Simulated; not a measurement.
Formation energy of TaS2

```
CELL_PARAMETERS angstrom
1.67051 0.96447 6.98199
-1.67051 0.96447 6.98199
0.00000 -1.92893 6.98199
ATOMIC_POSITIONS crystal
Ta 0.16677 0.16677 0.16677
S 0.57473 0.57473 0.57473
S 0.42550 0.42550 0.42550
```

The cell comes from a relaxation on PAW files under the same functional, begun from a database entry that needn't be the ground state.

Level of theory: DFT with PBE, scalar-relativistic, in the program; a Γ-centred 13×13×13 k mesh, Fermi–Dirac smearing of 0.05 eV, no spin polarisation. LAPW: all electrons, basis error target 0.5 meV/atom; PAW: frozen-core files, cutoff 420 eV; norm-conserving: pseudopotentials, cutoff 1000 eV.

The elements are taken as S S6 rings, Ta bcc, each relaxed on PAW files under the same functional and computed by the same method as the compound; zero-point and thermal terms are left out. PBE lacks dispersion, which leaves layered or molecular solids underbound, be they references or the compound itself. S6 rings stand in for α-S8.

Spin–orbit coupling is left out, which matters for the heavy atoms. The norm-conserving files are those that the library serves for this functional. The relaxed volume lies +11 % from the database entry's, so this cell isn't the real material's; missing dispersion or a faulty entry can cause that.

Problem. Give the formation energy by each method, with the residual pressure at this cell and the LAPW gap.

Solution. 

```
         method  ΔE(formation) (eV/atom)  P at this cell (GPa)  gap (eV)
           LAPW                   -1.105                  0.05      0.00
            PAW                   -1.109                  0.00         –
norm-conserving                   -1.112                  0.02         –
```

Problem. Give the LAPW value for one formula unit in kJ/mol.

Solution. -1.105 eV/atom × 3 atoms × 96.485 kJ/(mol·eV) = -319.8 kJ/mol, at zero temperature and without zero-point motion.

Problem. How does the cell move when LAPW relaxes it further?

Solution. The volume goes from 22.498 to 22.513 Å³/atom (+0.07 %).

Run times: 4 timed runs behind this (inputs of 3 atoms) took 13 s to 4.8 min of wall time each, on 2 threads of Arm Neoverse V2. Launch command: `dft run input.yaml --threads 2 --pin off --max-ram 6144MiB --backend cpu --events-out ev --progress --plain --runs-dir out`. The hosts were shared, so the times are rough. The program was a development build.
